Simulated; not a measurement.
Method: DFT PBE, scalar-relativistic, plane waves, PAW. Plane waves to 420 eV, an 8×8×8 mesh through Γ for the 16-atom cell and 0.10 eV Gaussian smearing; no spin polarisation.

Formation energies are uncorrected and refer to the elements' standard structures at the same level.

Problem. Find a candidate tetragonal metal with formula Ti₅Si₂S, with a formation energy near −0.83 eV/atom and a density near 4.54 g/cm³, in a cell of 16 atoms.

Solution. Ti₅Si₂S, space group I4/mcm (No. 140). Ti on a site of symmetry 4/m has 4 Si at 2.50 Å, 2 S at 2.93 Å and 8 Ti at 2.98 Å; Ti on a site of symmetry m has 3 Si at 2.55–2.61 Å, 2 S at 2.65 Å, 1 Ti at 2.77 Å and 5 Ti at 2.98–3.12 Å; Si has 1 Si at 2.40 Å and 8 Ti at 2.50–2.61 Å; S is surrounded by 8 Ti at 2.65 Å and 2 Ti at 2.93 Å.

Space group I4/mcm (No. 140). a = 6.399 Å, b = 6.399 Å, c = 11.711 Å, α = 90.00°, β = 90.00°, γ = 90.00°
```csv
atom,site,symmetry,x,y,z
Ti,4c,4/m..,0.0000,0.0000,0.0000
Ti,16l,..m,0.6649,0.1649,0.3484
Si,8h,m.2m,0.8674,0.6326,0.0000
S,4a,422,0.5000,0.5000,0.2500
```

* Volume per atom: 14.99 Å³
* Density: 4.54 g/cm³
* Formation energy: −0.83 eV/atom
* Gap on the 8×8×8 mesh of the 16-atom cell: 0 eV (a metal)

It was reached by relaxing an invented guess, and it needn't be the stable form of this composition. The answer needn't be unique; the calculation gave this one.

The reference form of S is held partly by dispersion forces, which this level lacks. A later test with randomly moved atoms came back to the same energy, though modes that don't fit the test's cell weren't probed.

Timing: of two of the runs behind this (PBE cell relaxation; inputs of 16 atoms), the shorter needed 1.8 min of wall time and the longer 5.5 min, on one thread of Intel Xeon Platinum 8488C (Sapphire Rapids). Launch command: `dft run input.yaml --threads 1 --pin off --max-ram 2560MiB --backend cpu --events-out ev --progress --plain --runs-dir out`. The hosts were shared, and the program was a development build.
